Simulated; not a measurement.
The calculation used DFT PBE, scalar-relativistic, plane waves, PAW. Settings: cutoff 420 eV, Γ-centred meshes spaced at most about 0.3 Å⁻¹, and about 0.25 Å⁻¹ or finer for metals (2π included), Gaussian smearing. No spin polarisation.

All energies are static (0 K, no zero-point motion).

Two forms of Li₂H₃ were relaxed alike.

1. Space group Pm (No. 6), monoclinic, a = 3.288 Å, b = 3.940 Å, c = 3.417 Å, β = 116.1°. Around Li on its first site lie 6 H at 1.83–1.97 Å and 2 H at 2.28–2.37 Å; Li on its second site has 5 H at 1.97–2.01 Å and 2 H at 2.44 Å; around H on its first site lie 1 H at 1.04 Å, 2 Li at 1.83–1.85 Å, 2 Li at 2.01 Å and 1 Li at 2.37 Å; around H on its second site lie 5 Li at 1.97–1.98 Å; around H on its third site lie 1 H at 1.04 Å, 2 Li at 1.84–1.89 Å and 1 Li at 2.28 Å.

2. Space group Amm2 (No. 38), orthorhombic, a = 3.933 Å, b = 2.980 Å, c = 6.353 Å. Li on its first site has 2 H at 1.79–1.81 Å and 6 H at 1.97–2.03 Å; Li on its second site is surrounded by 5 H at 1.93–1.97 Å; around H on its first site lie 2 H at 1.55 Å, 1 Li at 1.79 Å and 2 Li at 2.03 Å; H on its second site has 5 Li at 1.93–1.97 Å; H on its third site has 2 H at 1.55 Å, 1 Li at 1.81 Å and 4 Li at 1.97–2.02 Å.

Question: Which form is favoured at zero pressure, and by what margin per atom?

Answer: They are level within the accuracy (4 meV/atom apart, with cell 1 the lower in these runs). Cell 1 has space group Pm (No. 6), 8.0 Å³/atom and no gap on its mesh; cell 2 has space group Amm2 (No. 38), 7.4 Å³/atom and no gap. Counting H atoms around Li (those within 1.25 times the shortest such distance or 1.15 times the sum of covalent radii; a plus sign parts nearer from farther groups; a slash parts the counts of unlike sites), cell 1 has Li 5+2/6+1 and cell 2 has Li 5/8. Origin: cell 1, invented; cell 2, invented, then shaken at random and relaxed again.

For metals, differences of a few meV/atom aren't resolved. With hydrogen, zero-point motion can shift such differences by 10 meV/atom or more. Cells relaxed within their symmetry can be saddle points.
